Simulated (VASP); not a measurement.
VASP 6.6.1 run: Mg2Sn

INCAR

```
LREAL = .FALSE.
ISIF = 2
ISMEAR = -1
NSW = 0
EDIFF = 1E-7
LCHARG = .FALSE.
NELM = 60
LWAVE = .FALSE.
GGA = PE
IBRION = -1
ENCUT = 150
SIGMA = 0.02
PREC = Accurate
NBANDS = 16
LASPH = .TRUE.
```

KPOINTS

```
KPOINTS created by Atomic Simulation Environment
0
Gamma
6 6 6
0 0 0
```

POSCAR

```
Sn Mg
 1.0000000000000000
     0.0000000000000000    3.3799352828128368    3.3799352828128368
     3.3799352828128368   -0.0000000000000000    3.3799352828128368
     3.3799352828128368    3.3799352828128368    0.0000000000000000
 Sn  Mg
   1   2
Cartesian
 -0.0000000000000000  0.0000000000000000 -0.0000000000000000
  1.6899676414064184  1.6899676414064184  1.6899676414064184
  5.0699029242192548  5.0699029242192548  5.0699029242192548
```

The recommended PBE PAW datasets give the neutral cell 18 valence electrons.

Command

```
mpirun -np 1 vasp_std
```

Predict the outcome of this run.

It converged. Results: gap between bands v and c on the k mesh -0.15 eV (bands overlap: a metal); least direct gap on the k mesh 1.26 eV; pressure -82.2 GPa. Band v is the last that the valence electrons fill when counted band by band, and c is the next.

OSZICAR

```
N       E                     dE             d eps       ncg     rms          rms(c)
DAV:   1     0.445860435034E+02    0.44586E+02   -0.52020E+03   592   0.406E+02
DAV:   2    -0.338034140256E+01   -0.47966E+02   -0.47427E+02   656   0.131E+02
DAV:   3    -0.438377594246E+01   -0.10034E+01   -0.10032E+01   592   0.211E+01
DAV:   4    -0.438782554292E+01   -0.40496E-02   -0.40496E-02   672   0.135E+00
DAV:   5    -0.438786292860E+01   -0.37386E-04   -0.37386E-04   608   0.119E-01    0.547E+00
DAV:   6    -0.385211101154E+01    0.53575E+00   -0.37905E-01   560   0.529E+00    0.267E+00
DAV:   7    -0.366914729572E+01    0.18296E+00   -0.39476E-01   600   0.504E+00    0.275E-01
DAV:   8    -0.367228603358E+01   -0.31387E-02   -0.14665E-02   512   0.561E-01    0.182E-01
DAV:   9    -0.367321630687E+01   -0.93027E-03   -0.88870E-04   608   0.226E-01    0.352E-02
DAV:  10    -0.367328442608E+01   -0.68119E-04   -0.63496E-05   544   0.444E-02    0.103E-02
DAV:  11    -0.367329840985E+01   -0.13984E-04   -0.28872E-05   544   0.332E-02    0.356E-03
DAV:  12    -0.367329731070E+01    0.10991E-05   -0.29915E-06   584   0.108E-02    0.139E-03
DAV:  13    -0.367329719232E+01    0.11838E-06   -0.49649E-07   592   0.415E-03    0.588E-04
DAV:  14    -0.367329725674E+01   -0.64424E-07   -0.36248E-08   320   0.950E-04
   1 F= -.36732973E+01 E0= -.36732398E+01  d E =-.114884E-03
```

These settings aren't sound, so the numbers aren't properties of the crystal.

The fault: cutoff far too low.

On sound settings PBE gives a gap of -0.16 eV on its mesh and a pressure of 0.9 GPa for the intended cell. This run's energy (σ→0) differs from it by 1243 meV an atom.

The VASP run behind this (3 atoms in its input) took 6 s of wall time on one MPI rank of Intel Xeon Platinum 8488C. The host was shared with other jobs, which can slow a run.
